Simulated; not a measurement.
Computed with DFT PBE, scalar-relativistic, plane waves, PAW. All cells share a 420 eV cutoff and Γ-centred k meshes spaced at most about 0.3 Å⁻¹ (about 0.25 or finer for metals, 2π included). No spin polarisation in the final relaxations.

Each of these unrelaxed guesses is relaxed in cell and atoms within its symmetry. A guess keeps its type if space group and coordination stay and the shape of the cell changes little (axis ratios within about 15 %, angles within 6°); the volume may change.

1. Ga3SbN2

```
CELL_PARAMETERS angstrom
4.10748 0.00000 0.00000
-2.05374 3.55718 0.00000
0.00000 0.00000 8.85070
ATOMIC_POSITIONS crystal
Ga 0.50000 0.00000 0.50000
Ga 0.00000 0.50000 0.50000
Ga 0.50000 0.50000 0.50000
Sb 0.00000 0.00000 0.00000
N 0.00000 0.00000 0.43014
N 0.00000 0.00000 0.56986
```

2. CaAlO

```
CELL_PARAMETERS angstrom
4.78020 0.00000 0.00000
0.00000 4.09984 0.00000
0.00000 0.00000 5.51981
ATOMIC_POSITIONS crystal
Ca 0.00000 0.00000 0.50000
Ca 0.50000 0.00000 0.50000
Al 0.25000 0.50000 0.21070
Al 0.75000 0.50000 0.78930
O 0.25000 0.00000 0.79070
O 0.75000 0.00000 0.20930
```

3. ZrZnN

```
CELL_PARAMETERS angstrom
3.00678 0.00000 0.00000
0.00000 3.00678 0.00000
0.00000 0.00000 7.61211
ATOMIC_POSITIONS crystal
Zr 0.00000 0.50000 0.33500
Zr 0.50000 0.00000 0.66500
Zn 0.00000 0.50000 0.90000
Zn 0.50000 0.00000 0.10000
N 0.00000 0.50000 0.61700
N 0.50000 0.00000 0.38300
```

Q: Which keep their type?

A: Guess 3 keeps its type.

```csv
guess,kept,start group,end group,V start (Å³/atom),V end,"b/a and c/a, end over start",nearest neighbours start,nearest neighbours end
1,no,P6/mmm,P6/mmm,21.6,28.0,"1.00, 0.45","Ga 8, N 1, Sb 8","Ga 8, N 1, Sb 2"
2,no,Pmma,Pmma,18.0,18.5,"0.53, 0.57","Al 10, Ca 2, O 2","Al 2, Ca 2, O 2"
3,yes,P4/nmm,P4/nmm,11.5,13.3,"1.00, 0.91","N 6, Zn 1, Zr 5","N 6, Zn 1, Zr 5"
```

Neighbours count within 15 % of an atom's shortest distance; end groups are read at 0.02 Å (0.05 Å in metals).

No dispersion correction is applied, so the spacing and binding between layers, chains or molecules are poorly described (Ga3SbN2 P6/mmm). These runs have no spin–orbit coupling, which can matter for Sb. Cells relaxed within their symmetry can be saddle points.

Timing: 3 of the runs behind this (PBE cell relaxation; inputs of 6 atoms) took 3.1 to 6 min of wall time each, on one thread of various AMD EPYC, Arm Neoverse and Intel Xeon processors. Launch command: `dft run input.yaml --threads 1 --pin off --max-ram 2560MiB --backend cpu --events-out ev --progress --plain --runs-dir out`. The hosts were shared with other jobs. The program was a development build.
